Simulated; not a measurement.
Input

```yaml
crystal:
  lattice:
    - [3.9260683256, 0.0, 0.0]
    - [-1.9630341628, 3.400074907, 0.0]
    - [0.0, 0.0, 2.4613718334]
  atoms:
    - { symbol: Mn, position: [0.0, 0.0, 0.0] }
    - { symbol: Mn, position: [0.3333333333, 0.6666666667, 0.5] }
    - { symbol: Mn, position: [0.6666666667, 0.3333333333, 0.5] }
hamiltonian:
  xc: revpbe
  pseudopotentials:
    kind: paw
    paw:
      Mn: "pseudopotentials/Mn.paw"
basis:
  ecutwfc: 420
  fft_grid_basis: typed
kpoints:
  mp_grid: { grid: [10, 10, 14], shift: [0, 0, 0] }
magnetization:
  spin_polarized: false
scf:
  occupations: { method: fermi_dirac, width: 0.1 }
  lower_state_search: "off"
output:
  stress: true
```

Output

```
Engine: dft, x86_64-unknown-linux-gnu
Pseudopotentials: kind: paw
Pseudopotential: Mn, paw, valence charge 15, recommended cutoff 420 eV (normal) 
Functional definition: revPBE
  parameter kappa = 1.245
  parameter beta = 0.06672455060314922
  exchange = pbe_x(kappa = kappa, mu = beta*pi^2/3)
  correlation = pbe_c(beta = beta)
Crystal: 3 atoms, lattice volume = 32.857 Å³
Basis set: ecut = 420 eV, 633 PW (Γ)
Bands: 27, of which v1, the nominal top of the filled ones, is band 23 counted from 1 (22 counted from 0)
Symmetry: 24 space group operations
Space group: P6/mmm (ITA 191), of the structure as read, at distance tolerance 3.2e-5 Å
k-points: 112 of 1400
Non-local potential: Mn, projectors of the file, l = 0: 3, l = 1: 2, l = 2: 3, l = 3: 1
PAW form: soft (Blöchl's): semilocal exchange-correlation on the pseudo side does not see the compensation charge
PAW frozen core: Mn, regenerated for the run's functional, and the local potential with it (the file was generated under x = pbe(κ = 0.804, μ = 0.2195149727645171), c = pbe(β = 0.06672455060314922))
PAW one-centre angular grid: Mn, 590 points (default); XC on 64 Gauss nodes
Initial density: superposition of atomic densities (neutral atoms: chi_scale 0, normalization atom), corrected by the library's trained network
Initial wavefunctions: pseudopotential atomic-orbital guess
Functional: x = revpbe(κ = 1.245, μ = 0.2195149727645171), c = pbe(β = 0.06672455060314922)
SCF iter   1: F=—  HF=-11706.101062 eV  |F-HF|=—  |Δ(HF+E_count)|=         —  Δρ=6.83e-3  dr2=6.57e-3  ethr=1.77e-3  ⟨swp⟩=3.4  Hψ=9405  notcnv=0
SCF iter   2: F=—  HF=-11706.101045 eV  |F-HF|=—  |Δ(HF+E_count)|=   1.73e-5  Δρ=3.29e-3  dr2=1.27e-3  ethr=1.46e-5  ⟨swp⟩=2.0  Hψ=6828  notcnv=0
SCF iter   3: F=—  HF=-11706.101591 eV  |F-HF|=—  |Δ(HF+E_count)|=   5.47e-4  Δρ=1.10e-3  dr2=2.08e-4  ethr=2.82e-6  ⟨swp⟩=2.4  Hψ=4338  notcnv=0
SCF iter   4: F=—  HF=-11706.101591 eV  |F-HF|=—  |Δ(HF+E_count)|=   9.10e-7  Δρ=3.24e-4  dr2=2.02e-5  ethr=4.63e-7  ⟨swp⟩=2.7  Hψ=5471  notcnv=0
SCF iter   5: F=—  HF=-11706.101586 eV  |F-HF|=—  |Δ(HF+E_count)|=   4.96e-6  Δρ=1.01e-4  dr2=1.94e-6  ethr=4.50e-8  ⟨swp⟩=2.0  Hψ=4127  notcnv=0
SCF iter   6: F=-11706.101586 eV  HF=-11706.101586 eV  |F-HF|=2.85e-8  |Δ(HF+E_count)|=   7.48e-8  Δρ=1.87e-5  dr2=6.74e-8  ethr=2.22e-10  ⟨swp⟩=4.0  Hψ=13010  notcnv=0
SCF 1 converged in 6 iterations: F = -11706.101586 eV  dr2 = 6.74e-8
SCF converged after 6 iterations
Free energy (F): -11706.101586 eV
Harris-Foulkes:  -11706.101586 eV  (|F-HF|=2.85e-8)
Internal energy: -11705.986198 eV  (E = F + TS)
E sigma→0 (E₀):  -11706.043892 eV
Entropy (-TS):   -0.115388 eV (-38.463 meV/atom)
Fermi energy:    19.903070 eV
--- Per-component energies (eV) ---
  E_band       = -488.405958
  E_kinetic    = 925.105571
  E_local      = -4770.785332  (includes V_loc(G=0)·N_el)
  E_nonlocal   = 708.308006
  E_hartree    = 1986.271786
  E_xc         = -347.056617
  E_vxc        = -444.380088  (∫ρ·V_xc dr)
  E_paw        = -3899.754799  (= ΣΔE_a)
  E_vpaw       = -879.219836  (= ΣTr[D̂ρ^β])
  E_aug_tail   = -0.000026  (compensation charges beyond the density's cutoff)
  E_ewald      = -6307.968191
  E_core_change = -0.106595  (= ΣΔE_core)
  E_smearing   = -0.115388  (= −TS)
  E_closure    = -0.000000  (closes the sum)
  Σ components = -11706.101586   (vs F -11706.101586, Δ=0.00e0)
--- Stress (GPa, compression-positive) ---
       -0.026816       0.000000       0.000000
        0.000000      -0.026816       0.000000
        0.000000       0.000000      -0.032921
  P = ⅓ Tr σ = -0.0289 GPa (-0.289 kbar)
```

The revPBE equation of state behind this (3 atoms in its input) took 2.7 s (wall time) on 2 threads of Intel Xeon Platinum 8259CL (Skylake/Cascade Lake). The host was shared, so the time is rough. The program was a development build.
